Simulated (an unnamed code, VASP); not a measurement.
# Cross-check of C62N between VASP and the unnamed code, part 2 of 3

Aim: how closely do two programs agree when they are given the same cell, functional and k mesh? Of the first pair: The cell is taken from a series of runs on this material, whose earlier steps may have relaxed, scaled, displaced or heated it; both programs get it as it stands.

VASP 6.6.1 and the unnamed code.

So far. Step 3 (VASP: single point, PBE, pair 1): The run ends at a pressure of 9.49 GPa, with forces up to 1.2 eV/Å.

### Step 5. The unnamed code: single point, PBE, pair 2

Level of this step: the unnamed code beside VASP: Kohn-Sham DFT, plane waves, PBE (unnamed code).

With cell and atoms fixed, the geometry can't cause a difference; cores, projectors, grids and the points listed under the comparison can.

The cell is taken from a series of runs on this material, whose earlier steps may have relaxed, scaled, displaced or heated it; both programs get it as it stands.

File input.yaml:

```yaml
crystal:
  lattice:
    - [7.14312472, 0.0, 0.0]
    - [0.0, 7.14312472, 0.0]
    - [0.0, 0.0, 7.14312472]
  atoms:
    - { symbol: C, position: [0.00019357129, -0.00126410769, 0.0002286094] }
    - { symbol: C, position: [0.00129504728, 0.24898269687, 0.25088803329] }
    - { symbol: C, position: [0.25044078554, -0.0001627669, 0.25088791518] }
    - { symbol: C, position: [0.25112128843, 0.2496636252, 0.00049348508] }
    - { symbol: C, position: [0.1255058963, 0.12404792457, 0.12544078274] }
    - { symbol: C, position: [0.12668498786, 0.37572117986, 0.37571545015] }
    - { symbol: C, position: [0.37717921107, 0.12522761944, 0.37571528009] }
    - { symbol: C, position: [0.37621815041, 0.37476044434, 0.12636070924] }
    - { symbol: C, position: [0.00144545085, -1.186567e-05, 0.49978732003] }
    - { symbol: C, position: [-7.111072e-05, 0.24966376605, 0.74930027666] }
    - { symbol: C, position: [0.25112094955, -0.00152920195, 0.74930033594] }
    - { symbol: C, position: [0.25289852166, 0.25144080811, 0.50097446164] }
    - { symbol: C, position: [0.12539874651, 0.12394091394, 0.62545556585] }
    - { symbol: C, position: [0.12540009635, 0.37350790593, 0.87502231107] }
    - { symbol: C, position: [0.37496507133, 0.12394257473, 0.87502183283] }
    - { symbol: "N", position: [0.37070596931, 0.36924795557, 0.62971500296] }
    - { symbol: C, position: [0.0014456336, 0.49917595895, -0.00102527561] }
    - { symbol: C, position: [-7.652795e-05, 0.74855009805, 0.25041341324] }
    - { symbol: C, position: [0.25085245537, 0.5021888079, 0.25017475393] }
    - { symbol: C, position: [0.25044083622, 0.74807588409, -0.00087346415] }
    - { symbol: C, position: [0.1235287342, 0.62270392488, 0.12347524481] }
    - { symbol: C, position: [0.12352945257, 0.875487781, 0.37625995415] }
    - { symbol: C, position: [0.36009267748, 0.63621419804, 0.36274948458] }
    - { symbol: C, position: [0.37524107876, 0.87471745702, 0.1242465733] }
    - { symbol: C, position: [-1.84691e-06, 0.49903049204, 0.49993385281] }
    - { symbol: C, position: [0.00129586293, 0.74807662961, 0.74998220566] }
    - { symbol: C, position: [0.25289943821, 0.49798932616, 0.74752231977] }
    - { symbol: C, position: [0.25085303032, 0.74878916917, 0.49677531015] }
    - { symbol: C, position: [0.12668556399, 0.62324873473, 0.62324300305] }
    - { symbol: C, position: [0.12550650266, 0.87352354716, 0.87491665185] }
    - { symbol: C, position: [0.3771799505, 0.62324894194, 0.87373575851] }
    - { symbol: C, position: [0.37621855268, 0.87260358174, 0.62420428404] }
    - { symbol: C, position: [0.5006331544, -1.127393e-05, -0.0010254295] }
    - { symbol: C, position: [0.50364711103, 0.24939545641, 0.25017492119] }
    - { symbol: C, position: [0.75000725971, -0.00153448364, 0.25041325633] }
    - { symbol: C, position: [0.74953415573, 0.24898250692, -0.00087370004] }
    - { symbol: C, position: [0.62416152078, 0.12207102848, 0.12347505173] }
    - { symbol: C, position: [0.6376713028, 0.35863630766, 0.36275024061] }
    - { symbol: C, position: [0.87694509835, 0.12207164927, 0.37625963541] }
    - { symbol: C, position: [0.87617539275, 0.37378297012, 0.12424642944] }
    - { symbol: C, position: [0.50048808594, -0.0014594698, 0.49993394757] }
    - { symbol: C, position: [0.49944722793, 0.25144156001, 0.74752234069] }
    - { symbol: C, position: [0.74953453924, -0.00016166943, 0.74998207621] }
    - { symbol: C, position: [0.75024708996, 0.24939509423, 0.49677499325] }
    - { symbol: C, position: [0.62470647533, 0.12522788265, 0.62324291867] }
    - { symbol: C, position: [0.62470665024, 0.37572167047, 0.87373594846] }
    - { symbol: C, position: [0.87498171544, 0.12404872612, 0.87491612038] }
    - { symbol: C, position: [0.87406125249, 0.374760818, 0.62420420277] }
    - { symbol: C, position: [0.50048806112, 0.49903024632, 0.00042354789] }
    - { symbol: C, position: [0.49940272984, 0.74715742498, 0.25180708069] }
    - { symbol: C, position: [0.74861560942, 0.49794459375, 0.25180673184] }
    - { symbol: C, position: [0.75000822089, 0.74855098886, 0.00049937983] }
    - { symbol: C, position: [0.62439692673, 0.62293894651, 0.12602714401] }
    - { symbol: C, position: [0.62439733155, 0.87293716419, 0.37602579659] }
    - { symbol: C, position: [0.87439528804, 0.62293948824, 0.37602528194] }
    - { symbol: C, position: [0.87444742593, 0.87298981673, 0.12597507464] }
    - { symbol: C, position: [0.50364858653, 0.74878979632, 0.74956912917] }
    - { symbol: C, position: [0.75024695669, 0.50219060552, 0.74956920812] }
    - { symbol: C, position: [0.74861644368, 0.7471582301, 0.50102114498] }
    - { symbol: C, position: [0.63766952781, 0.63621191753, 0.64032483693] }
    - { symbol: C, position: [0.62416249845, 0.8754886868, 0.87689295644] }
    - { symbol: C, position: [0.87694551647, 0.62270483296, 0.87689273846] }
    - { symbol: C, position: [0.87617614263, 0.87471817125, 0.62518185087] }
  host:
    repeats: [2, 2, 2]
    atoms:
      - { symbol: C, position: [0.0, 0.0, 0.0] }
      - { symbol: C, position: [0.0, 0.5, 0.5] }
      # ... 6 more atoms of the perfect host
total_charge: -1
basis:
  ecutwfc: 250
  xc_grid: 2
hamiltonian:
  xc: pbe
kpoints:
  mp_grid: { grid: [1, 1, 1] }
magnetization:
  spin_polarized: true
  initial_magnetization: 2
  spin_locking: { lock_magnetization: hard }
scf:
  occupations: { method: fermi_dirac, width: 0.01 }
  max_iter: 80
  n_extra_bands: 16
  lower_state_search: "off"
output:
  forces: true
checkpoint:
  read: "../exc.ground.qm1_M2.run"
  write: "../exc0_qm1_M2.ground.l1.6.run"
  compress: false
  write_wavefunctions: false
  write_every: 100000
```

Launch:

```bash
$ dft run input.yaml --threads 4 --pin off --max-ram 7536MiB --backend cpu --events-out ev --progress --plain --runs-dir out
```

Numbers of over 12 decimals in the logs are rounded to 6 here.

Output:

```text
[...]
SCF iter   2: F=—  HF=-15879.602026 eV  |F-HF|=—  |Δ(HF+E_count)|=   1.33e-2  Δρ=4.16e-3 (↑4.16e-3 ↓3.32e-3)  dr2=9.51e-2  dr2_m=1.25e-2  M=2.000 μB ∫|m|=2.252 μB  β_m=0.63  ethr=7.99e-5  ⟨swp⟩=2.5  Hψ=331  notcnv=0
[...]
atom   6  C      0.11935902     0.05189659     0.01966292
  atom   7  C      0.05189659     0.11935902     0.01966292
  atom   8  C      0.02829618     0.02829618    -0.12091224
[...]
atom  60  C     -0.07551476    -0.07551476    -1.62141434
  atom  61  C      0.38661041     0.08280737    -0.20010446
  atom  62  C      0.08280737     0.38661041    -0.20010446
  atom  63  C      0.15727960     0.15727960    -0.38699570
  max |Σ_I F_I| component: 6.55e-5 eV/Å
[key lines of the parts left out:]
SCF converged after 7 iterations
Magnetization: 2.0000 μB (128.0000 up, 126.0000 down)
Free energy (F): -15879.596216 eV
Fermi energy:    15.380292 (↑ 16.020929, ↓ 15.202072) eV
```

Elapsed: 2.6 s, on 4 threads of AMD EPYC 7R43 (Zen 3), shared host; peak memory 0.48 GiB.

### Step 6. VASP: single point, PBE, pair 2

The same cell, functional, mesh and smearing now go to VASP, with its own data sets.

File INCAR:

```
SYSTEM = C62N
PREC = Accurate
ENCUT = 520
EDIFF = 1E-06
NELM = 200
ISMEAR = -1
SIGMA = 0.01
LREAL = Auto
ALGO = Normal
GGA = PE
NELECT = 254
NBANDS = 176
ISPIN = 2
MAGMOM = 0 -0 -0 -0 0 0.01 0.01 0.01 0.01 -0 -0 0 0 0 0 0.01 -0 -0 -0 0.02 0.02 0.23 0.02 -0 -0 0 -0 0.01 0 0.01 0.01 0.01 -0 -0 -0 0.02 0.23 0.02 0.02 -0 0 -0 -0 0.01 0.01 0 0.01 -0 -0.01 -0.01 -0 0.01 0.01 0.01 0 -0 -0 -0.01 0.23 0.02 0.02 0.02 0.01
LORBIT = 11
LWAVE = .FALSE.
LCHARG = .FALSE.
ISIF = 2
NUPDOWN = 2
LASPH = .TRUE.
GGA_COMPAT = .FALSE.
NCORE = 2
```

File POSCAR:

```
C62N
1.0
    7.1431247189      0.0000000000      0.0000000000
    0.0000000000      7.1431247189      0.0000000000
    0.0000000000      0.0000000000      7.1431247189
C N
62 1
Direct
    0.0001932801      0.9987352664      0.0002276922
    0.0012952684      0.2489820722      0.2508871003
    0.2504400859      0.9998372546      0.2508871003
    0.2511211648      0.2496631511      0.0004925762
    0.1255057082      0.1240476945      0.1254398170
    0.1266853865      0.3757209967      0.3757146317
    0.3771790104      0.1252273728      0.3757146316
    0.3762179084      0.3747598947      0.1263599353
    0.0014461037      0.9999880900      0.4997873792
    0.9999283961      0.2496631511      0.7492998075
    0.2511211648      0.9984703824      0.7492998075
    0.2528989399      0.2514409262      0.5009739461
    0.1253993599      0.1239413462      0.6254555065
    0.1253993599      0.3735074521      0.8750216124
    0.3749654658      0.1239413462      0.8750216124
    0.0014461037      0.4991755794      0.9989748686
    0.9999228649      0.7485499646      0.2504129940
    0.2508526118      0.5021891162      0.2501740875
    0.2504400859      0.7480758583      0.9991257040
    0.1235288570      0.6227038462      0.1234751793
    0.1235288570      0.8754877793      0.3762591124
    0.3600943781      0.6362128518      0.3627501068
    0.3752403947      0.8747173418      0.1242456168
    0.9999980405      0.4990298291      0.4999331295
    0.0012952684      0.7480758583      0.7499808864
    0.2528989399      0.4979890125      0.7475220324
    0.2508526118      0.7487888711      0.4967738424
    0.1266853865      0.6232483270      0.6232419619
    0.1255057082      0.8735231416      0.8749152641
    0.3771790104      0.6232483270      0.8737355858
    0.3762179084      0.8726030233      0.6242030639
    0.5006335931      0.9999880900      0.9989748686
    0.5036471299      0.2493945981      0.2501740875
    0.7500079783      0.9984648512      0.2504129940
    0.7495338720      0.2489820722      0.9991257040
    0.6241618599      0.1220708432      0.1234751793
    0.6376708655      0.3586363644      0.3627501068
    0.8769457930      0.1220708432      0.3762591124
    0.8761753555      0.3737823810      0.1242456168
    0.5004878428      0.9985400268      0.4999331295
    0.4994470262      0.2514409262      0.7475220324
    0.7495338720      0.9998372546      0.7499808864
    0.7502468849      0.2493945981      0.4967738424
    0.6247063407      0.1252273728      0.6232419619
    0.6247063407      0.3757209967      0.8737355858
    0.8749811553      0.1240476945      0.8749152641
    0.8740610370      0.3747598947      0.6242030639
    0.5004878428      0.4990298291      0.0004229318
    0.4994017215      0.7471572976      0.2518056610
    0.7486153113      0.4979437078      0.2518056610
    0.7500079783      0.7485499646      0.0004981074
    0.6243965978      0.6229385840      0.1260262076
    0.6243965978      0.8729367510      0.3760243746
    0.8743947647      0.6229385840      0.3760243746
    0.8744470513      0.8729890376      0.1259739210
    0.5036471299      0.7487888711      0.7495683605
    0.7502468849      0.5021891162      0.7495683605
    0.7486153113      0.7471572976      0.5010192508
    0.6376708655      0.6362128518      0.6403265942
    0.6241618599      0.8754877793      0.8768921154
    0.8769457930      0.6227038462      0.8768921154
    0.8761753555      0.8747173418      0.6251805776
    0.3707059693      0.3692479556      0.6297150030
```

File KPOINTS:

```
Automatic mesh
0
Gamma
1 1 1
0 0 0
```

The projector-augmented-wave data sets are C and N (PBE family, release 64).

Launch:

```bash
$ mpirun -np 8 vasp_gam
```

Output:

```text
[... set-up lines as in an earlier step ...]
 entering main loop
       N       E                     dE             d eps       ncg     rms          rms(c)
DAV:   1     0.189547319642E+04    0.18955E+04   -0.15452E+05   704   0.150E+03
DAV:   2    -0.390901527164E+03   -0.22864E+04   -0.21150E+04   944   0.345E+02
DAV:   3    -0.567224219758E+03   -0.17632E+03   -0.17366E+03   872   0.917E+01
DAV:   4    -0.571405644899E+03   -0.41814E+01   -0.41585E+01   872   0.152E+01
DAV:   5    -0.571506844610E+03   -0.10120E+00   -0.10100E+00   888   0.222E+00BRMIX: very serious problems
 the old and the new charge density differ
 old charge density:   253.00000 new  254.00000
    0.321E+01
DAV:   6    -0.554993138416E+03    0.16514E+02   -0.14449E+01   816   0.886E+00    0.189E+01
DAV:   7    -0.549692883942E+03    0.53003E+01   -0.14613E+01   832   0.865E+00    0.547E+00
DAV:   8    -0.549835082164E+03   -0.14220E+00   -0.71802E-01   864   0.219E+00    0.287E+00
DAV:   9    -0.549840516181E+03   -0.54340E-02   -0.95382E-02   888   0.996E-01    0.921E-01
[...]
DAV:  15    -0.549841639685E+03   -0.96962E-05   -0.86936E-06   824   0.897E-03    0.544E-03
DAV:  16    -0.549841640795E+03   -0.11096E-05   -0.19954E-06   592   0.410E-03    0.215E-03
DAV:  17    -0.549841640983E+03   -0.18842E-06   -0.17604E-07   448   0.140E-03
   1 F= -.54984164E+03 E0= -.54984164E+03  d E =-.150329E-12  mag=     2.0000
```

OUTCAR, selected parts (step 6):

```text
  FREE ENERGIE OF THE ION-ELECTRON SYSTEM (eV)
  ---------------------------------------------------
  free  energy   TOTEN  =      -549.8416409835 eV

  energy  without entropy=     -549.8416409835  energy(sigma->0) =     -549.84164098

 magnetization (x)
# of ion       s       p       d       tot
------------------------------------------
    1        0.000   0.002   0.000   0.002
    2       -0.000  -0.001   0.000  -0.002
    3       -0.000  -0.001   0.000  -0.002
    4       -0.000  -0.001   0.000  -0.001
    5        0.000   0.002   0.000   0.002
    6        0.001   0.007   0.000   0.008
    7        0.001   0.007   0.000   0.008
    8        0.000   0.011   0.000   0.012
    9       -0.000   0.013   0.000   0.013
   10       -0.000  -0.001   0.000  -0.001
   11       -0.000  -0.001   0.000  -0.001
   12       -0.000   0.000   0.000   0.000
   13        0.000   0.004   0.000   0.004
[...]
--------------------------------------------------
tot          0.119   1.161   0.000   1.280

[... 1 part as in an earlier step ...]
```

The run ends at a pressure of 9.66 GPa, with forces up to 1.4 eV/Å.

### Step 7. Differences

Compared:

| quantity | unnamed code | VASP | difference |
| --- | --- | --- | --- |
| total moment, fixed by the input (μB) | 2.00 | 2.00 | 0.00 |
| moment on C22 (μB) | 0.23 | 0.32 | -0.09 |
| moment on C37 (μB) | 0.23 | 0.32 | -0.09 |
| moment on C59 (μB) | 0.23 | 0.32 | -0.09 |

Forces on 7 of the 63 atoms, those with the largest forces and the largest differences (eV/Å; atoms numbered as in POSCAR):

```csv
atom,"unnamed code x, y, z","VASP x, y, z"
C12,"-0.235, -0.235, 0.866","-0.066, -0.066, 0.999"
C22,"1.621, -0.076, 0.076","1.380, 0.173, -0.173"
C26,"-0.235, -0.866, 0.235","-0.066, -0.999, 0.066"
C37,"-0.076, 1.621, 0.076","0.173, 1.380, -0.173"
C41,"-0.866, -0.235, 0.235","-0.999, -0.066, 0.066"
C59,"-0.076, -0.076, -1.621","0.173, 0.173, -1.380"
N63,"-0.199, -0.199, 0.199","-0.723, -0.723, 0.723"
```

The forces differ by 101 meV/Å r.m.s., which is 32.4 % of the r.m.s. force of 0.314 eV/Å (both taken over all components). The cell carries a charge of -1 e against a uniform background, so its pressure also hangs on how the neutralising background is counted, and in a defect's cell a gap may be the spacing between its levels.

### Step 8. The unnamed code: relaxation, PBE

This run makes the geometry at which the two programs are then compared.

The structure compared here is the end of the unnamed-code relaxation.

File input.yaml:

```yaml
crystal:
  lattice:
    - [3.57156236, 0.0, 0.0]
    - [0.0, 3.57156236, 0.0]
    - [0.0, 0.0, 3.57156236]
  atoms:
    - { symbol: C, position: [0.0, 0.0, 0.0] }
    - { symbol: C, position: [0.0, 0.5, 0.5] }
    - { symbol: C, position: [0.5, 0.0, 0.5] }
    - { symbol: C, position: [0.5, 0.5, 0.0] }
    - { symbol: C, position: [0.25, 0.25, 0.25] }
    - { symbol: C, position: [0.25, 0.75, 0.75] }
    - { symbol: C, position: [0.75, 0.25, 0.75] }
    - { symbol: C, position: [0.75, 0.75, 0.25] }
  supercell: [2, 2, 2]
  defects: [{ vacancy: 56 }, { substitution: { at: 15, symbol: "N" } }]
total_charge: -1
basis:
  ecutwfc: 250
  xc_grid: 2
hamiltonian:
  xc: pbe
kpoints:
  mp_grid: { grid: [1, 1, 1] }
magnetization:
  spin_polarized: true
  initial_magnetization: 2
  spin_locking: { lock_magnetization: hard }
scf:
  occupations: { method: fermi_dirac, width: 0.01 }
  max_iter: 80
output:
  forces: true
  charged_corrections:
    epsilon: 5.85
    static_epsilon: 5.85
    defect_position: [0.5, 0.5, 0.5]
relax:
  f_tol: 0.01
  max_steps: 80
  random_displacement: { amplitude: 0.05, seed: 7 }
checkpoint:
  write: "../qm1_M2.relax_smeared.run"
  compress: false
  write_wavefunctions: true
  write_every: 100000
```

Launch:

```bash
$ dft run input.yaml --threads 4 --pin off --max-ram 7536MiB --backend cpu --events-out ev --progress --plain --runs-dir out
```

Output:

```text
Warning: basis.ecutwfc = 250 eV is below the records' recommended 420 eV, and the density's cutoff is lower with it unless basis.ecutrho_ratio is high enough to keep the records' density cutoff: compare with a run at a higher cutoff
[...]
Crystal: 63 atoms, lattice volume = 364.472 Å³
Basis set: ecut = 250 eV, 3239 PW (Γ), exchange–correlation on 80×80×80 points (8 copies of the dense FFT grid, shifted against one another)
Bands: 191, of which v1, the nominal top of the filled ones, is band 127 counted from 1 (126 counted from 0)
[...]
- { symbol: C, position: [0.250580, 0.249122, 0.000953648] }
    - { symbol: C, position: [0.125781, 0.124323, 0.125636] }
    - { symbol: C, position: [0.127591, 0.375321, 0.376851] }
    - { symbol: C, position: [0.376778, 0.126133, 0.376851] }
    - { symbol: C, position: [0.376123, 0.374665, 0.125739] }
[...]
- { symbol: N, position: [0.366382, 0.364924, 0.634042] }
[...]
- { symbol: C, position: [0.634266, 0.632808, 0.630516] }
    - { symbol: C, position: [0.625034, 0.874679, 0.875010] }
    - { symbol: C, position: [0.876138, 0.623577, 0.875010] }
    - { symbol: C, position: [0.876613, 0.875156, 0.623844] }
```

Wall time 14 s (4 threads of AMD EPYC 7R43 (Zen 3), shared host); peak memory 0.57 GiB.

(Part 2 of 3 ends here.)

[Lines on the potential files, build, host, timing and source positions are cut from VASP's logs without a mark.]

[Logs are printed without paths, hosts, clocks, repeated set-up lines and the standing remarks that a program may print on its own settings, such as how far it seeks lower states.]

[Hosts, paths, dates, database ids (printed as entryN), source tags and the programs' standing remarks are cut or masked in the printed files.]

[VASP runs that did not converge can be left out without a line of their own.]
